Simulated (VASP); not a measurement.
# B9HN10 in VASP: notebook, part 2 of 2

VASP 6.6.1. Earlier steps stand in the parts before.

## (3) Single point, PBE

Contents of INCAR:

```
SYSTEM = B9HN10
PREC = Accurate
ENCUT = 520
EDIFF = 1E-7
ISMEAR = 0
SIGMA = 0.02
LREAL = Auto
LASPH = .TRUE.
NELM = 80
ALGO = Fast
ISIF = 2
LWAVE = .FALSE.
LCHARG = .TRUE.
GGA = PE
LELF = .TRUE.
LVHAR = .TRUE.
NBANDS = 55
```

Contents of KPOINTS:

```
regular mesh
0
G
  2 2 1
  0 0 0
```

Contents of POSCAR:

```
B9HN10
1.0
    7.5300000000      0.0000000000      0.0000000000
   -3.7650000000      6.5211710000      0.0000000000
    0.0000000000      0.0000000000     13.0000000000
B N H
9 10 1
Direct
   -0.0057096685      0.0105112093      0.0748843766
   -0.0048335513      0.3443753781      0.0755870762
    0.0055229574      0.6842958023      0.0744947981
    0.3132241590     -0.0056598816      0.0819287015
    0.3252106499      0.3429259638      0.0764636277
    0.3220575926      0.6821454627      0.0772386871
    0.6658519913      0.0057702299      0.0830054607
    0.6670047371      0.3542949486      0.0796874232
    0.6631904726      0.6794648778      0.0746113188
    0.2149253186      0.1215197167      0.0775232163
    0.2149530960      0.4541903909      0.0754461475
    0.2242615626      0.7937098700      0.0165168941
    0.5502185100      0.1216944997      0.1038959930
    0.5498437777      0.4554127639      0.0756428392
    0.5510652918      0.7898860884      0.0790048937
    0.8830218542      0.1218216767      0.0766182072
    0.8836714930      0.4551958592      0.0739657174
    0.8835676802      0.7901285733      0.0733051897
    0.2106561232      0.7846119183      0.1398619205
    0.5489628224      1.1248161820      0.1833944916
```

Potentials or basis: VASP PAW PBE potentials, release 64 (B, N, H).

On the command line:

```bash
$ cat potpaw_PBE.64/B/POTCAR potpaw_PBE.64/N/POTCAR potpaw_PBE.64/H/POTCAR > POTCAR
$ mpirun -np 1 vasp_std > vasp.out
```

OUTCAR:

```text
SYSTEM = B9HN10
   PREC = Accurate
   ENCUT = 520
   EDIFF = 1E-7
   ISMEAR = 0
   LREAL = Auto
   LASPH = .TRUE.
   NELM = 80
   ISIF = 2
   GGA = PE

 ion  position               nearest neighbor table
   1  0.994  0.011  0.075-  18 1.44  10 1.44  16 1.45
   2  0.995  0.344  0.076-  11 1.43  17 1.45  16 1.45
   3  0.006  0.684  0.074-  18 1.49  17 1.50  19 1.58  12 1.61
   4  0.313  0.994  0.082-  10 1.48  19 1.56  12 1.56  13 1.57
   5  0.325  0.343  0.076-  10 1.44  11 1.44  14 1.46
   6  0.322  0.682  0.077-  11 1.49  15 1.49  12 1.58  19 1.62
   7  0.666  0.006  0.083-  15 1.41  16 1.42  13 1.53
   8  0.667  0.354  0.080-  17 1.42  14 1.43  13 1.55
   9  0.663  0.679  0.075-  18 1.44  15 1.45  14 1.46
  10  0.215  0.122  0.078-   1 1.44   5 1.44   4 1.48
  11  0.215  0.454  0.075-   2 1.43   5 1.44   6 1.49
  12  0.224  0.794  0.017-   4 1.56   6 1.58  19 1.61   3 1.61
  13  0.550  0.122  0.104-  20 1.03   7 1.53   8 1.55   4 1.57
  14  0.550  0.455  0.076-   8 1.43   9 1.46   5 1.46
  15  0.551  0.790  0.079-   7 1.41   9 1.45   6 1.49
  16  0.883  0.122  0.077-   7 1.42   2 1.45   1 1.45
  17  0.884  0.455  0.074-   8 1.42   2 1.45   3 1.50
[... 212 lines left out ...]
 k-point     1 :       0.0000    0.0000    0.0000
  band No.  band energies     occupation
      1     -23.4199      2.00000
      2     -21.3828      2.00000
      3     -20.2344      2.00000
      4     -19.3609      2.00000
      5     -19.2484      2.00000
      6     -19.1340      2.00000
[... 205 lines left out ...]
     50       3.5935      0.00000
     51       4.0048      0.00000
 [bands above 51 left out]

------------------------ aborting loop because EDIFF is reached ----------------------------------------

  FORCE on cell =-STRESS in cart. coord.  units (eV):
  Direction    XX          YY          ZZ          XY          YZ          ZX
  --------------------------------------------------------------------------------------
  -------------------------------------------------------------------------------------
  Total        1.3926487      1.2098502     -0.0376482     -0.6586394     -0.0074183     -0.0011665
  in kB        3.4953304      3.0365349     -0.0944912     -1.6530818     -0.0186188     -0.0029276
  external PRESSURE =       2.1457914 kB  Pullay stress =       0.0000000 kB

 VOLUME and BASIS-vectors are now :
 -----------------------------------------------------------------------------
  energy-cutoff  :      520.00
  volume of cell :      638.36
      direct lattice vectors                 reciprocal lattice vectors
     7.530000000  0.000000000  0.000000000     0.132802125  0.076673346  0.000000000
    -3.765000000  6.521171000  0.000000000     0.000000000  0.153346692  0.000000000
     0.000000000  0.000000000 13.000000000     0.000000000  0.000000000  0.076923077

 POSITION                                       TOTAL-FORCE (eV/Angst)
 -----------------------------------------------------------------------------------
      7.44743      0.06855      0.97350        -0.006725      0.005581     -0.001531
      6.19703      2.24573      0.98263         0.012603     -0.003904      0.002380
     -2.53479      4.46241      0.96843        -0.021965     -0.011361     -0.001631
     -1.38511      6.48426      1.06507        -0.000166      0.068967     -0.000914
      1.15772      2.23628      0.99403         0.000447     -0.009315     -0.000758
     -0.14318      4.44839      1.00410         0.020686     -0.005767      0.000031
[... 12 lines left out ...]
     -1.36782      5.11659      1.81820         0.006557     -0.026753      0.100595
      3.66376      0.81395      2.38413        -0.002817     -0.000058      0.013873
 -----------------------------------------------------------------------------------
    total drift:                                0.000478     -0.007194      0.000892

  FREE ENERGIE OF THE ION-ELECTRON SYSTEM (eV)
  ---------------------------------------------------
  free  energy   TOTEN  =      -165.9822715069 eV

  energy  without entropy=     -165.9822715069  energy(sigma->0) =     -165.98227151
```

OSZICAR:

```text
N       E                     dE             d eps       ncg     rms          rms(c)
DAV:   1     0.717977293337E+03    0.71798E+03   -0.30562E+04   448   0.111E+03
DAV:   2    -0.540868939736E+02   -0.77206E+03   -0.73806E+03   664   0.275E+02
DAV:   3    -0.178149017408E+03   -0.12406E+03   -0.12315E+03   552   0.121E+02
[... 18 lines left out ...]
RMM:  22    -0.165982269448E+03   -0.10480E-05   -0.41452E-07   452   0.191E-03    0.477E-04
RMM:  23    -0.165982271039E+03   -0.15907E-05   -0.25940E-07   445   0.126E-03    0.244E-04
RMM:  24    -0.165982271279E+03   -0.23977E-06   -0.59916E-08   410   0.731E-04    0.161E-04
RMM:  25    -0.165982271454E+03   -0.17515E-06   -0.27068E-08   333   0.440E-04    0.556E-05
RMM:  26    -0.165982271507E+03   -0.52985E-07   -0.10130E-08   309   0.312E-04
   1 F= -.16598227E+03 E0= -.16598227E+03  d E =-.215533E-16
```

It took 3.7 min on 1 thread of Intel Xeon Platinum 8488C (Sapphire Rapids), shared host; peak memory 0.72 GiB.

Results:

```
Free energy            : -165.9823 eV
Largest force          : 0.104 eV/Å
Band gap on the k mesh : 3.83 eV, indirect (least direct gap 3.88 eV)
```

Forces in eV/Å, atoms in the order of the input:
```
B   -0.007  0.006 -0.002
B    0.013 -0.004  0.002
B   -0.022 -0.011 -0.002
B    0.000  0.069 -0.001
B    0.000 -0.009 -0.001
B    0.021 -0.006  0.000
B    0.005  0.001 -0.007
B    0.015  0.027 -0.010
B   -0.003  0.003  0.002
N    0.006  0.011 -0.001
N   -0.004  0.001 -0.001
N    0.003 -0.015 -0.101
N   -0.012 -0.007  0.001
N    0.012 -0.016  0.004
N   -0.010 -0.006  0.003
N    0.004  0.004 -0.002
N   -0.030 -0.015 -0.001
N    0.005 -0.004  0.001
N    0.007 -0.027  0.101
H   -0.003  0.000  0.014
```

Caveat: the k mesh is coarse (spacing up to 0.48 Å⁻¹), so the values aren't converged. A hybrid or GW would open this gap; PBE tends to underestimate it.
